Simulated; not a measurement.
BaF2: the change of pressure and energy above given cell with volume ratio

Plane-wave density functional theory, PAW datasets, Gaussian smearing 0.05 eV: equation of state, the given cell scaled in volume with shape and atoms relaxed at each volume. The results are calculated, by an electronic-structure code.

The cell before it is scaled or strained (space group I4/mmm, No. 139):
```
CELL_PARAMETERS angstrom
-1.78460 1.78460 3.83090
1.78460 -1.78460 3.83090
1.78460 1.78460 -3.83090
ATOMIC_POSITIONS crystal
Ba 0.00000 0.00000 0.00000
F 0.34100 0.34100 0.00000
F 0.65900 0.65900 0.00000
```

Settings of every row: paw set soft_2; functional PBEsol; spin treatment none; moment partition spheres; spin axis none; wave cutoff 420 eV; k mesh 12x12x12; symmetry use detected.

Atom hubbard u: 0 on all atoms.

Limits: no spin-orbit coupling, which can matter with elements this heavy; the cell comes from a prototype or a list of computed structures and needn't be the stable phase.

```
row  volume ratio  V (Å³/atom)  pressure (GPa)  energy above given cell (meV per atom)
  1          0.96       15.617           3.074                                    6.02
  2          0.98       15.942               ?                                       ?
  3             1       16.267           0.007                                       0
  4          1.02       16.593          -1.264                                    1.28
  5          1.04       16.918           -2.39                                       5
```

Question: what pressure and energy above given cell should row 2 give?

Worked fit of pressure. Take u = (V_r/V)^(2/3) − 1 with V_r = 16.43 Å³ an atom, which is twice the finite (Eulerian) strain; such expansions in the strain, on which the Birch-Murnaghan equation of state is built, carry the rest volume and the bulk modulus. The shown rows have u = 0.03441, 0.00667, -0.00656, -0.01932. Least squares give pressure = −0.6492 + 96.556 × u + 338.01 × u² GPa; a straight line predicts inner rows, each left out in turn, worse (root mean square 0.15 against 0.0082 GPa). The rows lie off it by 0.000, -0.003, 0.004, -0.002. The pressure vanishes at u = 0.0066, or V = 16.27 Å³ an atom, and there the bulk modulus with shape and atoms relaxed is B = −V dP/dV = (2/3)(1 + u) dP/du = 67.8 GPa. The withheld row has u = 0.0203, so the fit gives −0.6492 + 96.556 × (0.0203) + 338.01 × (0.0203)² = 1.450 GPa.

The calculation gave 1.451 GPa. The fit lies 0.001 GPa (0.018 % of the column's range) below it, one unit of the last digit.

Worked fit of energy above given cell. Take u = (V_r/V)^(2/3) − 1 with V_r = 16.43 Å³ an atom, which is twice the finite (Eulerian) strain; such expansions in the strain, on which the Birch-Murnaghan equation of state is built, carry the rest volume and the bulk modulus. The shown rows have u = 0.03441, 0.00667, -0.00656, -0.01932. Least squares give energy above given cell = 0.311 − 95.96 × u + 7609.5 × u² meV per atom; a straight line predicts inner rows, each left out in turn, worse (root mean square 3.4 against 0.025 meV per atom). The rows lie off it by 0.00, -0.01, 0.01, -0.01. Its lowest point lies at u = 0.0063, or V = 16.28 Å³ an atom, and the curvature there gives the bulk modulus with shape and atoms relaxed, B = (4/9)(1 + u)² E″(u)/V = 67.4 GPa. The withheld row has u = 0.0203, so the fit gives 0.311 − 95.96 × (0.0203) + 7609.5 × (0.0203)² = 1.50 meV per atom.

The calculation gave 1.44 meV per atom. The fit lies 0.06 meV per atom (4.2 % of the value, 1 % of the column's range) above it; its largest miss of a shown row is 0.01 meV per atom.

Wall time of the runs with 3 atoms in the input, where recorded: PBEsol single point, 18 s; PBEsol fixed-volume relaxation (4 runs), 29 to 35 s each. They ran on 4 threads (processor not recorded). The times give a sense of scale, and aren't a controlled comparison. The program was a development build.
